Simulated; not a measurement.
**Ionic part of the dielectric constant of AlGaO3, mode by mode**

These are results of DFT PBE, scalar-relativistic, plane waves, PAW, not measurements. Plane waves to 420 eV; Γ-centred k mesh 6×6×6; fixed occupations. No spin polarisation. Phonons by linear response, acoustic sum rule imposed.

Space group R3c (No. 161), trigonal, a = 4.933 Å, c = 13.336 Å. Around Al lie 6 O at 1.89–1.99 Å; Ga is surrounded by 3 O at 1.93 Å and 3 O at 2.11 Å; O has 2 Al at 1.89–1.99 Å, 1 Ga at 1.93 Å and 1 Ga at 2.11 Å.

The structure comes from a generated guess, relaxed at this level; another structure or a mixture of phases may lie lower.

The primitive cell has V = 93.70 Å³ and ε∞,zz = 3.793. Each polar mode adds Δε = (4.92064×10⁷/V)·S/ν² along z, with S its oscillator strength in e²/amu, ν in cm⁻¹ and V in Å³.

Question: From these modes, find each Δε and ε0,zz.
| ν (cm⁻¹) | S_zz (e²/amu) |
| --- | --- |
| 231.92 | 0.7159 |
| 367.52 | 1.208 |
| 518.89 | 0.6161 |
| 572.20 | 0.1228 |

Answer:
| ν (cm⁻¹) | Δε |
| --- | --- |
| 231.92 | 6.99 |
| 367.52 | 4.70 |
| 518.89 | 1.20 |
| 572.20 | 0.20 |

The sum is 13.09, so ε0,zz = 16.88; the run's tensor has 16.88.

Question: Where do the longitudinal modes lie for a wave vector along z?

Answer: At 276.57, 463.39, 564.73, 737.59 cm⁻¹. The Lyddane–Sachs–Teller product Π(ν_LO/ν_TO)² = 4.45 agrees with ε0/ε∞ = 4.45.

Cost: the PBE phonon run behind this took 11 min on one thread of Intel Xeon Platinum 8259CL (Skylake/Cascade Lake), with a peak memory of 1.9 GiB. The command was `dft run input.yaml --threads 1 --pin off --max-ram 2560MiB --backend cpu --events-out ev --progress --plain --runs-dir out`. The host was shared, so the time is rough. The program was a development build.
